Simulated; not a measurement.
Method: DFT PBE, scalar-relativistic, plane waves, PAW. Settings: cutoff 420 eV, Γ-centred meshes spaced at most about 0.3 Å⁻¹, and about 0.25 Å⁻¹ or finer for metals (2π included), Gaussian smearing. No spin polarisation.

These are static total energies at zero pressure.

Two relaxed structures of Be3H2:

1.

```
CELL_PARAMETERS angstrom
4.35671 0.00000 0.00000
0.00000 4.35671 0.00000
0.00000 0.00000 3.36719
ATOMIC_POSITIONS crystal
Be 0.00000 0.00000 0.00000
Be 0.50000 0.50000 0.00000
Be 0.32140 0.82140 0.50000
Be 0.17860 0.32140 0.50000
Be 0.67860 0.17860 0.50000
Be 0.82140 0.67860 0.50000
H 0.32750 0.82750 0.00000
H 0.17250 0.32750 0.00000
H 0.67250 0.17250 0.00000
H 0.82750 0.67250 0.00000
```

2.

```
CELL_PARAMETERS angstrom
2.29512 0.00000 0.00000
-1.14756 1.98763 0.00000
0.00000 0.00000 7.41417
ATOMIC_POSITIONS crystal
Be 0.00000 0.00000 0.00000
Be 0.66667 0.33333 0.24993
Be 0.33333 0.66667 0.75007
H 0.66667 0.33333 0.62961
H 0.33333 0.66667 0.37039
```

Task: Which form is favoured at zero pressure, and by what margin per atom?

Result: Cell 2 is lower, by 58 meV/atom. Cell 1 has space group P4/mbm (No. 127), 6.4 Å³/atom and no gap on its mesh; cell 2 has space group P-3m1 (No. 164), 6.8 Å³/atom and no gap. Counting H atoms around Be (those within 1.25 times the shortest such distance or 1.15 times the sum of covalent radii; the shortest distance is added where it is long for a bond; a slash parts the counts of unlike sites), cell 1 has Be 2/4 and cell 2 has Be 3/6 from 3.0 Å. Even the lower one lies +0.23 eV/atom against the reference forms of the elements (uncorrected), so neither is stable at this level. In cell 1, around Be on a site of symmetry 4/m lie 4 H at 1.61 Å; Be on a site of symmetry m2m has 2 H at 1.68 Å; around H lie 4 Be at 1.61–1.68 Å. In cell 2, around Be on a site of symmetry -3m lie 12 Be at 2.28–2.30 Å; Be on a site of symmetry 3m is surrounded by 3 H at 1.60 Å and 9 Be at 2.28–2.30 Å; H is surrounded by 3 Be at 1.60 Å. Both come from invented guesses. The lowest form computed isn't among them: it has space group R-3m (No. 166), 9.0 Å³/atom and lies 11 meV/atom below the best shown.

Weakly bound directions are ill-defined at this level, which has no dispersion term (P-3m1), and this can change margins and order among such cells. With hydrogen, zero-point motion can shift such differences by 10 meV/atom or more. Cells relaxed within their symmetry can be saddle points. Some candidate types were left out of the draw beforehand, so a known form may be missing.
